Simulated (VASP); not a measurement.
# Hf: band structure

Hf, Fm-3m (no. 225), 1 atom in the cell. PBE; PAW potentials Hf_pv (PBE set).

What the run is for: bands; Route: KPOINTS_OPT.

## Input

INCAR:
```
GGA = PE
ISMEAR = -1
SIGMA = 0.02
LWAVE = F
LCHARG = F
NBANDS = 29
PREC = Accurate
LASPH = T
LREAL = F
ALGO = Normal
EDIFF = 1E-7
NELM = 120
GGA_COMPAT = F
ENCUT = 500
LMAXMIX = 4
```

KPOINTS:
```
Automatic mesh
0
Gamma
  17 17 17
  0 0 0
```

KPOINTS_OPT:
```
path GXWKGLUWLK,UX
12
line-mode
reciprocal
 0.0000000000  0.0000000000  0.0000000000  G
 0.5000000000  0.0000000000  0.5000000000  X

 0.5000000000  0.0000000000  0.5000000000  X
 0.5000000000  0.2500000000  0.7500000000  W

 0.5000000000  0.2500000000  0.7500000000  W
 0.3750000000  0.3750000000  0.7500000000  K

 0.3750000000  0.3750000000  0.7500000000  K
 0.0000000000  0.0000000000  0.0000000000  G

 0.0000000000  0.0000000000  0.0000000000  G
 0.5000000000  0.5000000000  0.5000000000  L

 0.5000000000  0.5000000000  0.5000000000  L
 0.6250000000  0.2500000000  0.6250000000  U

 0.6250000000  0.2500000000  0.6250000000  U
 0.5000000000  0.2500000000  0.7500000000  W

 0.5000000000  0.2500000000  0.7500000000  W
 0.5000000000  0.5000000000  0.5000000000  L

 0.5000000000  0.5000000000  0.5000000000  L
 0.3750000000  0.3750000000  0.7500000000  K

 0.6250000000  0.2500000000  0.6250000000  U
 0.5000000000  0.0000000000  0.5000000000  X
```

POSCAR:
```
Hf
1.0
    0.0000000000      2.2200000000      2.2200000000
    2.2200000000      0.0000000000      2.2200000000
    2.2200000000      2.2200000000      0.0000000000
Hf
1
Direct
    0.0000000000      0.0000000000      0.0000000000
```

Commands:
```
cat potpaw_PBE.64/Hf_pv/POTCAR > POTCAR
mpirun -np 1 vasp_std > vasp.out
```

## Result

- Smallest gap over path and mesh (eV): 0.000
- Fermi level (eV): 4.902

Limits: Spin-orbit coupling is off, though it shifts bands of the heavy elements by a tenth of an eV or more.

VASP 6.6.1 took 54 s on 1 core (AMD EPYC 9R45 (Zen 5)), a shared host.
